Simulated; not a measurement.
# GaF (P4/mmm): reference runs

How does GaF come out in PBE? The cell is run as given and disturbed.

All numbers are computed with an electronic-structure code; they aren't measurements. Logs are shortened: lines on timing, memory, paths and dates and some standing lists are left out, and cuts for length are marked.

### Step 1. The structure

Symmetry: P4/mmm, No. 123, tetragonal system. The conventional cell has a = 2.888 Å, b = 2.888 Å, c = 3.916 Å, α = 90.00°, β = 90.00°, γ = 90.00°. Ga (site symmetry 4/mmm) is surrounded by 8 F at 2.83 Å and 4 Ga at 2.89 Å. F (site symmetry 4/mmm) is surrounded by 8 Ga at 2.83 Å and 4 F at 2.89 Å.

The cell was built by a generator and needn't be a form met in nature.

### Step 2. Single point, PBE

input.yaml

```yaml
crystal:
  lattice:
    - [2.8876551, 0.0, 0.0]
    - [0.0, 2.8876551, 0.0]
    - [0.0, 0.0, 3.9161309]
  atoms:
    - { symbol: Ga, position: [0.0, 0.0, 0.0] }
    - { symbol: F, position: [0.5, 0.5, 0.5] }
kpoints:
  mp_grid: { grid: [9, 9, 7] }
scf:
  occupations: { method: fermi_dirac, width: 0.05 }
hamiltonian:
  xc: pbe
  pseudopotentials: { kind: all_electron, lapw: { basis_error: 0.001 } }
output:
  forces: true
  stress: true
  eigenvalues: true
  populations: true
```

Potentials or basis: all-electron LAPW, scalar-relativistic.

Started as:

```
> dft run input.yaml --threads 1 --pin off --max-ram 3072MiB --backend cpu --events-out ev --progress --plain --runs-dir out
```

Standard output:

```text
Warning: RAYON_NUM_THREADS=1 ignored (pool sized by the plan → 1); use --threads N
Ga: projections on atomic orbitals take those of the free atom 1s2 2s2 2p6 3s2 3p6 3d10 4s2 4p1, of charge +0.00 (hamiltonian.pseudopotentials.projection_atoms)
F: projections on atomic orbitals take those of the free atom 1s2 2s2 2p5, of charge +0.00 (hamiltonian.pseudopotentials.projection_atoms)
LAPW: plane waves up to 7.486 Å⁻¹, error target 1.0e-3 eV per atom; small_component_spin mean_spin; F in spheres of 1.385 Å, 7 of its electrons in bands, Dirac shells []; Ga in spheres of 1.444 Å, 21 of its electrons in bands, Dirac shells [] (how accurate: hamiltonian.pseudopotentials.lapw.basis_error, Limitations)
Engine: dft, x86_64-unknown-linux-gnu
Pseudopotentials: kind: all_electron
Pseudopotential: Ga, LAPW, valence charge 21, lapw/all_electron/scalar/gaussian/Ga, Koelling and Harmon's equation, gaussian nucleus
Pseudopotential: F, LAPW, valence charge 7, lapw/all_electron/scalar/gaussian/F, Koelling and Harmon's equation, gaussian nucleus
Functional definition: PBE
  parameter kappa = 0.804
  parameter beta = 0.06672455060314922
  exchange = pbe_x(kappa = kappa, mu = beta*pi^2/3)
  correlation = pbe_c(beta = beta)
Crystal: 2 atoms, lattice volume = 32.655 Å³
Basis set: ecut = 213.49754182076222 eV, 229 PW (Γ), exchange–correlation at level 2
Bands: 18, of which v1, the nominal top of the filled ones, is band 14 counted from 1 (13 counted from 0)
Symmetry: 16 space group operations
Space group: P4/mmm (ITA 123), of the structure as read, at distance tolerance 3.2e-5 Å
k-points: 60 of 567
Non-local potential: Ga, projectors of the file, none
Non-local potential: F, projectors of the file, none
Initial density: superposition of atomic densities (chi_scale 0.1, normalization cell), built separately for each of the 2 bonded fragments (scf.initial_density.interfragment_charge_transfer: auto; true builds it for the cell as a whole; a typed value also counts as a typed key of the start: scf.initial_density.chi_scale says what that changes, if anything)
Initial wavefunctions: plane waves of lowest kinetic energy (no species holds an atomic orbital)
Functional: x = pbe(κ = 0.804, μ = 0.2195149727645171), c = pbe(β = 0.06672455060314922)
iter 1 solved again at ethr=3.69e-3 eV; its pass at ethr=1.00e-1 eV (dr2=1.03e0 eV) is discarded
SCF iter   1: F=—  HF=-55619.560233 eV  |F-HF|=—  |Δ(HF+E_count)|=         —  Δρ=3.88e-2  dr2=1.03e0  ethr=3.69e-3  ⟨swp⟩=2.0  Hψ=6998  notcnv=0
preconditioner: auto → none  [insulator: Δε(μ)=0.130 eV  Ē_g=18.094 eV  σ=0.050 eV  W_gap=0.52  n_scr=6 (ndim 8)  ℏωp=29.1 eV  f_vac=0.000  D(μ)=0.34/eV (n_scr^D=0)  ε∞_Penn≈3.6]
SCF iter   2: F=—  HF=-55618.976485 eV  |F-HF|=—  |Δ(HF+E_count)|=   5.84e-1  Δρ=1.70e-2  dr2=2.20e-1  ethr=3.69e-3  ⟨swp⟩=3.0  Hψ=3696  notcnv=0
SCF iter   3: F=—  HF=-55618.333338 eV  |F-HF|=—  |Δ(HF+E_count)|=   6.43e-1  Δρ=1.21e-2  dr2=9.69e-2  ethr=7.85e-4  ⟨swp⟩=3.0  Hψ=3602  notcnv=0
SCF iter   4: F=—  HF=-55618.348553 eV  |F-HF|=—  |Δ(HF+E_count)|=         —  Δρ=1.01e-2  dr2=8.24e-2  ethr=3.46e-4  ⟨swp⟩=3.0  Hψ=3630  notcnv=0
the basis was enlarged: its passes take 24.5 KiB over the memory plan, 1 of 1 planned eigensolver slots
iter 5 solved again at ethr=2.41e-5 eV; its pass at ethr=2.94e-4 eV (dr2=6.75e-3 eV) is discarded
SCF iter   5: F=—  HF=-55618.287651 eV  |F-HF|=—  |Δ(HF+E_count)|=   6.09e-2  Δρ=2.85e-3  dr2=6.75e-3  ethr=2.41e-5  ⟨swp⟩=2.0  Hψ=5519  notcnv=0
SCF iter   6: F=—  HF=-55618.282219 eV  |F-HF|=—  |Δ(HF+E_count)|=   5.43e-3  Δρ=5.66e-4  dr2=2.63e-4  ethr=2.41e-5  ⟨swp⟩=2.0  Hψ=3184  notcnv=0
SCF iter   7: F=—  HF=-55618.281883 eV  |F-HF|=—  |Δ(HF+E_count)|=   3.36e-4  Δρ=1.22e-4  dr2=1.26e-5  ethr=9.39e-7  ⟨swp⟩=2.0  Hψ=3180  notcnv=0
SCF iter   8: F=—  HF=-55618.281874 eV  |F-HF|=—  |Δ(HF+E_count)|=   9.04e-6  Δρ=1.18e-5  dr2=6.42e-8  ethr=4.51e-8  ⟨swp⟩=2.0  Hψ=3182  notcnv=0
SCF iter   9: F=-55618.281874 eV  HF=-55618.281874 eV  |F-HF|=2.89e-8  |Δ(HF+E_count)|=   2.47e-8  Δρ=3.45e-6  dr2=9.10e-9  ethr=2.29e-10  ⟨swp⟩=3.0  Hψ=3336  notcnv=0
SCF 1 converged in 9 iterations: F = -55618.281874 eV  dr2 = 9.10e-9
SCF converged after 9 iterations
Free energy (F): -55618.281874 eV
Harris-Foulkes:  -55618.281874 eV  (|F-HF|=2.89e-8)
Internal energy: -55618.281320 eV  (E = F + TS)
E sigma→0 (E₀):  -55618.281597 eV
Entropy (-TS):   -0.000553 eV (-0.277 meV/atom)
Fermi energy:    6.271371 eV
--- Per-component energies (eV) ---
  E_band       = -884.368280
  E_kinetic    = 56654.325861
  E_xc         = -2340.239736
  E_electrostatic = -109932.367445  (all electrons and nuclei)
  E_smearing   = -0.000553  (= −TS)
  E_closure    = 0.000000  (closes the sum)
  E_atoms      = -55611.126607  (free atoms, spherical and without spin; not in F)
  Σ components = -55618.281874   (vs F -55618.281874, Δ=0.00e0)
  Basis errors (estimates in eV, not in F): energy 1.7e-4 per atom: plane waves 1.4e-4 (7.2e-5 summed), levels above the bands 2.4e-108, relativity 4.4e-9, radial functions 2.3e-5, core shells 2.6e-10; eigenvalues (radial functions only) 1.8e-4; not estimated: angular momenta, meshes, grids; target (lapw.basis_error) 1.0e-3; muffin-tin radii F 1.385 Å, Ga 1.444 Å
--- Forces (eV/Å), atoms counted from 1 ---
  atom   1  Ga     0.00000000    -0.00000000    -0.00000000
  atom   2  F     -0.00000000    -0.00000000     0.00000000
  max |Σ_I F_I| component: 1.75e-30 eV/Å
--- Stress (GPa, compression-positive) ---
        1.341830      -0.000000       0.000000
       -0.000000       1.341830      -0.000000
        0.000000      -0.000000     -13.976183
  P = ⅓ Tr σ = -3.7642 GPa (-37.642 kbar)
--- Band table (eV; the first three rows and the last of 60) ---
  k-point 0: bands = ["-136.9362", "-87.6717", "-87.6717", "-87.6683", "-15.1042", "-8.2441", "-8.1038", "-7.9392", "-7.9392", "-7.9200", "-0.3115", "2.6333", "4.2635", "4.2635", "11.8228", "15.3808", "16.4258", "16.4258"]
  k-point 1: bands = ["-136.9362", "-87.6717", "-87.6717", "-87.6683", "-15.0958", "-8.2439", "-8.1014", "-7.9402", "-7.9402", "-7.9200", "-0.5735", "3.0721", "4.2769", "4.2769", "10.8947", "16.3687", "16.3687", "16.5010"]
  k-point 2: bands = ["-136.9362", "-87.6717", "-87.6717", "-87.6683", "-15.0767", "-8.2435", "-8.0960", "-7.9425", "-7.9425", "-7.9199", "-1.0247", "4.0353", "4.3071", "4.3071", "9.3550", "16.2415", "16.2415", "18.6326"]
  k-point 59: bands = ["-136.9359", "-87.6744", "-87.6744", "-87.6679", "-14.6722", "-8.1389", "-8.0395", "-8.0382", "-7.9197", "-7.8484", "3.0417", "3.1152", "3.2735", "6.0667", "8.1660", "8.9653", "11.6436", "15.6938"]
--- Löwdin populations: 2 sites ---
  site symbol       q [e]
     0     Ga     30.4797
     1      F      9.4719
  spilling = 0.001211 (of n_electrons = 40.000000)
```

It took 22 s on 1 thread of Intel Xeon at 2.50GHz (Skylake/Cascade Lake), shared host; peak memory 0.32 GiB.

What came out:

```yaml
Free_energy: -55618.2819 eV
Pressure: -3.8 GPa
Band_gap_on_the_k_mesh: 0.32 eV, indirect (least direct gap 1.57 eV)
Loewdin_charges: Ga +0.52; F -0.47 e
```

Caveat: an odd mesh through Γ misses points on the zone boundary, where band edges often lie.

### Step 3. Single point, PBE (atoms moved at random, drawn with an rms of 0.05 Å)

Edit input.yaml of step 2 so:

```diff
@@ -6,4 +6,4 @@
   atoms:
-    - { symbol: Ga, position: [0.0, 0.0, 0.0] }
-    - { symbol: F, position: [0.5, 0.5, 0.5] }
+    - { symbol: Ga, position: [-0.013992, 0.015278, 0.010433] }
+    - { symbol: F, position: [0.504656, 0.508725, 0.513684] }
 kpoints:
```

Potentials or basis: all-electron LAPW, scalar-relativistic.

Started as:

```
> dft run input.yaml --threads 1 --pin off --max-ram 3072MiB --backend cpu --events-out ev --progress --plain --runs-dir out
```

Run time: 2.1 min. Hardware: 1 thread of Intel Xeon at 2.50GHz (Skylake/Cascade Lake), shared host; peak memory 0.52 GiB.

Results (log left out):

```
Free energy            : -55618.2836 eV
Pressure               : -3.8 GPa
Largest force          : 0.064 eV/Å
Band gap on the k mesh : 0.32 eV, indirect (least direct gap 1.57 eV)
Loewdin charges        : Ga +0.52; F -0.47 e
```

Forces on the atoms (eV/Å):
```
Ga  -0.052  0.018 -0.032
F    0.052 -0.018  0.032
```

Stress tensor (GPa, compression positive):
```
  1.35   0.01  -0.01
  0.01   1.35   0.00
 -0.01   0.00 -13.97
```

Levels at points of the mesh, in eV from the valence-band top:
| k point | band 12 | band 13 | band 14 | band 15 | band 16 | band 17 |
| --- | --- | --- | --- | --- | --- | --- |
| (0.00, 0.00, 0.00) | -3.45 | -1.82 | -1.82 | 5.75 | 9.29 | 10.34 |

Caveat: an odd mesh through Γ misses points on the zone boundary, where band edges often lie.
